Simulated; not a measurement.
An input:

```yaml
crystal:
  lattice:
    - [0.0, 2.5895810399, 2.5895810399]
    - [2.5895810399, 0.0, 2.5895810399]
    - [2.5895810399, 2.5895810399, 0.0]
  atoms:
    - { symbol: Pb, position: [0.0, 0.0, 0.0] }
hamiltonian:
  xc: blyp
  pseudopotentials:
    kind: paw_fr
    paw:
      Pb: "pseudopotentials/Pb.paw"
basis:
  ecutwfc: 420
  fft_grid_basis: typed
kpoints:
  mp_grid: { grid: [11, 11, 11], shift: [0, 0, 0] }
magnetization:
  noncollinear: true
  spin_orbit: true
scf:
  occupations: { method: fermi_dirac, width: 0.1 }
```

Output

```
Engine: dft, x86_64-unknown-linux-gnu
Pseudopotentials: kind: paw_fr
Pseudopotential: Pb, paw_fr, valence charge 14, recommended cutoff 420 eV (normal) 
Functional definition: BLYP
  parameter beta = 0.0042
  parameter a = 0.04918
  parameter b = 0.132
  parameter c = 0.2533
  parameter d = 0.349
  exchange = b88_x(beta = beta)
  correlation = lyp_c(a = a, b = b, c = c, d = d)
non-collinear run that drives no moment, with spin-orbit: no starting moment large enough to seed its density (crystal.atoms[].spin), no starting occupations that ask for one, no magnetisation constraint and no magnetic field, so the semilocal B_xc is pinned to zero
Crystal: 1 atoms, lattice volume = 34.731 Å³
Basis set: ecut = 420 eV, 645 PW (Γ), exchange–correlation on 50×50×50 points (8 copies of the dense FFT grid, shifted against one another)
Bands: 22, of which v1, the nominal top of the filled ones, is band 14 counted from 1 (13 counted from 0)
Symmetry: 48 space group operations + 48 with time reversal
Magnetic group: BNS 225.117 (UNI 1619), of the structure as read, at distance tolerance 3.3e-5 Å
k-points: 56 of 1331
Projection manifold: j_resolved (fully-relativistic pseudo-atomic orbitals)
Non-local potential: Pb, projectors of the file, l = 0: 2, l = 1: 4, l = 2: 4, l = 3: 4
PAW form: soft (Blöchl's): semilocal exchange-correlation on the pseudo side does not see the compensation charge
PAW frozen core: Pb, regenerated for the run's functional, and the local potential with it (the file was generated under x = pbe(κ = 0.804, μ = 0.2195149727645171), c = pbe(β = 0.06672455060314922))
PAW one-centre angular grid: Pb, 590 points (default); XC on 197 of its mesh's 2897 points in the sphere
Initial density: superposition of atomic densities (chi_scale 0.1, normalization cell)
Initial wavefunctions: pseudopotential atomic-orbital guess
Functional: x = b88, c = lyp
SCF iter   1: F=—  HF=-11973.954731 eV  |F-HF|=—  |Δ(HF+E_count)|=         —  Δρ=6.78e-3  dr2=1.48e-2  dr2_m=0.00e0 (ungated)  ethr=3.10e-3  |M|=0.00e0 ∫|m|=0.00e0 μB  |m|>n=0.0e0 m-floor=0.0e0 τ_xc=0.0e0  β_m=0.30  ⟨swp⟩=11.0  Hψ=4413  notcnv=0  defer=10
SCF iter   2: F=—  HF=-11973.950820 eV  |F-HF|=—  |Δ(HF+E_count)|=   3.91e-3  Δρ=4.84e-3  dr2=8.16e-3  dr2_m=0.00e0 (ungated)  ethr=1.05e-4  |M|=0.00e0 ∫|m|=0.00e0 μB  |m|>n=0.0e0 m-floor=0.0e0 τ_xc=0.0e0  β_m=0.65  ⟨swp⟩=1.3  Hψ=859  notcnv=0  defer=20
SCF iter   3: F=—  HF=-11973.948867 eV  |F-HF|=—  |Δ(HF+E_count)|=   1.95e-3  Δρ=1.77e-3  dr2=9.97e-4  dr2_m=0.00e0 (ungated)  ethr=5.83e-5  |M|=0.00e0 ∫|m|=0.00e0 μB  |m|>n=0.0e0 m-floor=0.0e0 τ_xc=0.0e0  β_m=0.73  ⟨swp⟩=2.0  Hψ=1104  notcnv=0  defer=20
SCF iter   4: F=—  HF=-11973.948592 eV  |F-HF|=—  |Δ(HF+E_count)|=   2.76e-4  Δρ=2.51e-4  dr2=2.86e-5  dr2_m=0.00e0 (ungated)  ethr=7.12e-6  |M|=0.00e0 ∫|m|=0.00e0 μB  |m|>n=0.0e0 m-floor=0.0e0 τ_xc=0.0e0  β_m=0.77  ⟨swp⟩=2.0  Hψ=1017  notcnv=0  defer=56
SCF iter   5: F=—  HF=-11973.948605 eV  |F-HF|=—  |Δ(HF+E_count)|=   1.31e-5  Δρ=1.22e-4  dr2=6.67e-6  dr2_m=0.00e0 (ungated)  ethr=2.04e-7  |M|=0.00e0 ∫|m|=0.00e0 μB  |m|>n=0.0e0 m-floor=0.0e0 τ_xc=0.0e0  β_m=0.84  ⟨swp⟩=2.2  Hψ=691  notcnv=0  defer=56
SCF iter   6: F=—  HF=-11973.948603 eV  |F-HF|=—  |Δ(HF+E_count)|=   1.83e-6  Δρ=4.00e-5  dr2=6.63e-7  dr2_m=0.00e0 (ungated)  ethr=4.76e-8  |M|=0.00e0 ∫|m|=0.00e0 μB  |m|>n=0.0e0 m-floor=0.0e0 τ_xc=0.0e0  β_m=0.92  ⟨swp⟩=2.6  Hψ=937  notcnv=0  defer=56
SCF iter   7: F=-11973.948603 eV  HF=-11973.948603 eV  |F-HF|=2.71e-9  |Δ(HF+E_count)|=   3.02e-7  Δρ=2.65e-6  dr2=3.00e-9  dr2_m=0.00e0 (ungated)  ethr=7.14e-10  |M|=0.00e0 ∫|m|=0.00e0 μB  |m|>n=0.0e0 m-floor=0.0e0 τ_xc=0.0e0  ⟨swp⟩=3.0  Hψ=1615  notcnv=0
SCF 1 converged in 7 iterations: F = -11973.948603 eV  dr2 = 3.00e-9
SCF converged after 7 iterations
Magnetization: |M| = 0.0000 μB,  M = (+0.0000, +0.0000, +0.0000) μB
Absolute magnetization: 0.0000 μB (∫|m|)
  site 0: m = (+0.0000, +0.0000, +0.0000) μB, |m| = 0.0000 μB  (R = 1.51 Å)
Free energy (F): -11973.948603 eV
Harris-Foulkes:  -11973.948603 eV  (|F-HF|=2.71e-9)
Internal energy: -11973.925943 eV  (E = F + TS)
E sigma→0 (E₀):  -11973.937273 eV
Entropy (-TS):   -0.022660 eV (-22.660 meV/atom)
Fermi energy:    9.396171 eV
--- Per-component energies (eV) ---
  E_band       = -54.831090
  E_kinetic    = 289.580824
  E_local      = -1105.518096  (includes V_loc(G=0)·N_el)
  E_nonlocal   = 347.841012
  E_hartree    = 437.409431
  E_xc         = -218.122294
  E_vxc        = -129.306533  (∫ρ·V_xc dr)
  E_paw        = -10475.772480  (= ΣΔE_a)
  E_vpaw       = -332.249484  (= ΣTr[D̂ρ^β])
  E_aug_tail   = 0.000042  (compensation charges beyond the density's cutoff)
  E_ewald      = -1249.236453
  E_core_change = -0.107931  (= ΣΔE_core)
  E_smearing   = -0.022660  (= −TS)
  E_closure    = -0.000000  (closes the sum)
  Σ components = -11973.948603   (vs F -11973.948603, Δ=0.00e0)
```

Cost: the run behind this took 9 s of wall time on one thread (processor not recorded). The program was a development build.
